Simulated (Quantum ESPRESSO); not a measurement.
Here is a Quantum ESPRESSO 7.5 calculation.

File pw.in:

```
&CONTROL
  calculation = 'scf'
  prefix = 'pwscf'
  outdir = './tmp'
  pseudo_dir = './pseudo'
  tprnfor = .true.
  tstress = .true.
  disk_io = 'low'
/
&SYSTEM
  ibrav = 0
  nat = 2
  ntyp = 2
  ecutwfc = 55
  ecutrho = 440
  nbnd = 24
  input_dft = 'pz'
  occupations = 'smearing'
  smearing = 'gaussian'
  degauss = 0.00367493
  nspin = 2
  starting_magnetization(1) = 0.1905
  starting_magnetization(2) = 0
  tot_magnetization = 4
/
&ELECTRONS
  conv_thr = 8d-08
  electron_maxstep = 100
  mixing_beta = 0.3
  mixing_ndim = 12
/
ATOMIC_SPECIES
Ho   164.9303 Ho.paw.z_21.atompaw.wentzcovitch.v1.2.upf
Te   127.6000 Te_pbe_v1.uspp.F.UPF
CELL_PARAMETERS angstrom
   3.6802267200    0.0000000000    0.0000000000
   0.0000000000    3.6802267200    0.0000000000
   0.0000000000    0.0000000000    3.6802267200
ATOMIC_POSITIONS crystal
Ho     0.0000000000    0.0000000000    0.0000000000
Te     0.5000000000    0.5000000000    0.5000000000
K_POINTS automatic
3 3 3 0 0 0
HUBBARD {ortho-atomic}
U Ho-4f 8.0
```

File nscf.in:

```
&CONTROL
  calculation = 'nscf'
  prefix = 'pwscf'
  outdir = './tmp'
  pseudo_dir = './pseudo'
  disk_io = 'low'
/
&SYSTEM
  ibrav = 0
  nat = 2
  ntyp = 2
  ecutwfc = 55
  ecutrho = 440
  nbnd = 24
  input_dft = 'pz'
  occupations = 'tetrahedra_opt'
  nspin = 2
  starting_magnetization(1) = 0.1905
  starting_magnetization(2) = 0
/
&ELECTRONS
  conv_thr = 1d-08
  electron_maxstep = 100
  mixing_beta = 0.3
  mixing_ndim = 12
/
ATOMIC_SPECIES
Ho   164.9303 Ho.paw.z_21.atompaw.wentzcovitch.v1.2.upf
Te   127.6000 Te_pbe_v1.uspp.F.UPF
CELL_PARAMETERS angstrom
   3.6802267200    0.0000000000    0.0000000000
   0.0000000000    3.6802267200    0.0000000000
   0.0000000000    0.0000000000    3.6802267200
ATOMIC_POSITIONS crystal
Ho     0.0000000000    0.0000000000    0.0000000000
Te     0.5000000000    0.5000000000    0.5000000000
K_POINTS automatic
5 5 5 0 0 0
HUBBARD {ortho-atomic}
U Ho-4f 8.0
```

The input projwfc.in:

```
&PROJWFC
  prefix = 'pwscf'
  outdir = './tmp'
  filpdos = 'p'
  Emin = -15
  Emax = 10
  DeltaE = 0.05
/
```

Potentials or basis: SSSP 1.3 efficiency PBE.

Run with:

```console
$ OMP_NUM_THREADS=1 pw.x -in pw.in > pw.out
$ OMP_NUM_THREADS=1 pw.x -in nscf.in > nscf.out
$ OMP_NUM_THREADS=1 projwfc.x -in projwfc.in > projwfc.out
```

Problem. What does it give for the pressure?

Solution. -3.3 GPa.

Eigenvalues of the final occupation matrices:
| site | spin | trace | eigenvalues |
| --- | --- | --- | --- |
| Ho 1 4f | 1 | 6.90 | 0.97 0.97 0.97 0.99 0.99 0.99 1.00 |
| Ho 1 4f | 2 | 3.02 | 0.00 0.00 0.00 0.02 0.99 1.00 1.00 |

Caveat: the k mesh is coarse (spacing up to 0.57 Å⁻¹), so the values aren't converged; the potentials were made for another functional, which shifts forces and pressure; the magnetic or orbital state may not be the lowest; spin-orbit coupling is left out, which moves the levels of the heavy elements; the total moment is fixed, so each spin has its own Fermi level. The state reached can hang on the start; a lower one may exist.

Timing: the Quantum ESPRESSO run behind this (2 atoms in its input) took 66 s of wall time on one thread of Intel Xeon Platinum 8375C (Ice Lake). The host was shared with other jobs.
